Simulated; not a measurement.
Level of theory: DFT PBE, scalar-relativistic, plane waves, PAW. Settings: cutoff 420 eV, Γ-centred meshes spaced at most about 0.3 Å⁻¹, and about 0.25 Å⁻¹ or finer for metals (2π included), Gaussian smearing. No spin polarisation.

Each guess is relaxed in cell and atoms at zero pressure, on a coarse mesh first where it starts far from rest and then on a converged one. The steps can't lower the symmetry of the start, but it can rise. Energies are static (0 K, no zero-point motion).

Two unrelaxed guesses for GeAs₅:

A.

```
CELL_PARAMETERS angstrom
6.10070 0.00000 0.00000
-3.05035 5.28336 0.00000
0.00000 0.00000 5.73470
ATOMIC_POSITIONS crystal
Ge 0.00000 0.00000 0.00000
As 0.67811 0.00000 0.50000
As 0.32189 0.32189 0.50000
As 0.00000 0.67811 0.50000
As 0.66667 0.33333 0.00000
As 0.33333 0.66667 0.00000
```

B.

```
CELL_PARAMETERS angstrom
4.96226 0.00000 0.00000
-2.48113 4.29745 0.00000
0.00000 0.00000 6.73603
ATOMIC_POSITIONS crystal
Ge 0.00000 0.00000 0.50000
As 0.66667 0.33333 0.79599
As 0.00000 0.00000 0.00000
As 0.66667 0.33333 0.20401
As 0.33333 0.66667 0.20401
As 0.33333 0.66667 0.79599
```

Question: Do they relax into the same structure? If not, which is lower?

Answer: No. B ends lower, by 19 meV/atom. A: P-62m at 30.8 Å³/atom → P-62m at 20.3 Å³/atom; B: P6/mmm at 23.9 Å³/atom → P6/mmm at 19.7 Å³/atom. Counting As atoms around Ge (those within 1.25 times the shortest such distance or 1.15 times the sum of covalent radii, 1.27 where that leaves under three; a plus sign parts nearer from farther groups; the shortest distance is added where it exceeds 1.18 times the sum of covalent radii), the end of A has Ge 12 from 3.0 Å and the end of B has Ge 2+12 from 2.9 Å. The end of A holds As–As units of three or more atoms (shortest 2.56 Å); in the end of B the shortest As–As distance is 2.67 Å, near bonding range too. End of A. Conventional cell: a = 5.198 Å, c = 5.216 Å. Around Ge lie 12 As at 3.00 Å; As on a site of symmetry m2m has 2 As at 2.56 Å, 2 Ge at 3.00 Å and 8 As at 3.21–3.25 Å; As on a site of symmetry -6 is surrounded by 3 As at 3.00 Å, 3 Ge at 3.00 Å and 6 As at 3.21 Å. End of B. Conventional cell: a = 4.891 Å, c = 5.705 Å. Around Ge lie 2 As at 2.85 Å and 12 As at 3.21 Å; around As on a site of symmetry 3m lie 4 As at 2.67–2.82 Å, 4 As at 3.04–3.12 Å and 3 Ge at 3.21 Å; As on a site of symmetry 6/mmm is surrounded by 2 Ge at 2.85 Å and 12 As at 3.12 Å.

Ends held by symmetry can be saddle points. Even the lowest of the cells shown lies +0.40 eV/atom against the elements. For metals, differences of a few meV/atom aren't resolved. In P6/mmm, P-62m an odd number of electrons in the primitive cell allows no gap without spin; a larger cell or a magnetic state could open one. Some types were kept out of the candidates beforehand, so the set may lack a known form.
